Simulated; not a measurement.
In6O, before and after

The guess for In6O was proposed by analogy with related compounds (P4/mmm, No. 123). Its size is a guess.

start:

Space group P4/mmm (No. 123). a = 3.320 Å, b = 3.320 Å, c = 14.050 Å, α = 90.00°, β = 90.00°, γ = 90.00°
```json
{"atom": "In", "site": "2h", "symmetry": "4mm", "x": "0.5000", "y": "0.5000", "z": "0.8333"}
{"atom": "In", "site": "1a", "symmetry": "4/mmm", "x": "0.0000", "y": "0.0000", "z": "0.0000"}
{"atom": "In", "site": "2g", "symmetry": "4mm", "x": "0.0000", "y": "0.0000", "z": "0.3333"}
{"atom": "In", "site": "1d", "symmetry": "4/mmm", "x": "0.5000", "y": "0.5000", "z": "0.5000"}
{"atom": "O", "site": "1c", "symmetry": "4/mmm", "x": "0.5000", "y": "0.5000", "z": "0.0000"}
```

These are results of DFT PBE, scalar-relativistic, plane waves, PAW, not measurements. Cutoff 420 eV, Gaussian smearing, Γ-centred meshes. Cell and atoms relax first on a coarse mesh, the cell is then made exact in the group found at 0.06 to 0.08 Å, and last on a converged mesh; the steps can't lower the symmetry of their start. No spin polarisation.

end:

Space group P4/mmm (No. 123). a = 3.345 Å, b = 3.345 Å, c = 15.356 Å, α = 90.00°, β = 90.00°, γ = 90.00°
```json
{"atom": "In", "site": "2h", "symmetry": "4mm", "x": "0.5000", "y": "0.5000", "z": "0.8254"}
{"atom": "In", "site": "1a", "symmetry": "4/mmm", "x": "0.0000", "y": "0.0000", "z": "0.0000"}
{"atom": "In", "site": "2g", "symmetry": "4mm", "x": "0.0000", "y": "0.0000", "z": "0.3417"}
{"atom": "In", "site": "1d", "symmetry": "4/mmm", "x": "0.5000", "y": "0.5000", "z": "0.5000"}
{"atom": "O", "site": "1c", "symmetry": "4/mmm", "x": "0.5000", "y": "0.5000", "z": "0.0000"}
```

The symmetry stays P4/mmm (No. 123). The volume per atom grows by 10.9 %, from 22.1 to 24.5 Å³. The shortest distance goes from 2.34 Å (In–O) to 2.36 Å (In–O).

- Volume per atom: 24.54 Å³
- Density: 6.81 g/cm³
- Energy over the elements: −0.19 eV/atom
- Gap on the 10×10×2 mesh of the 7-atom cell: 0 eV (a metal)

Energies over the elements count from the elements' standard structures at the same level (O₂ as a molecule), with no fitted energy shifts.

The last run used Gaussian smearing of 0.10 eV. Symmetry constrained the relaxation, so the result can be a saddle point. Another cell of the same search, in Cm, lies 129 meV/atom lower, so this cell isn't the stable form at this level.

Wall times with 7 atoms in the input, where recorded: PBE single point (2 runs), 8.7 to 8.8 s each on one thread; PBE cell relaxation (3 runs), 26 s to 6.8 min each on 1 to 4 threads. They ran on Arm Neoverse V2 or Intel Xeon 6975P-C (Granite Rapids). Launch command of the longest: `dft run input.yaml --threads 4 --pin off --max-ram 10240MiB --backend cpu --events-out ev --progress --plain --runs-dir out`. This isn't a like-for-like benchmark. The hosts were shared, and the program was a development build.
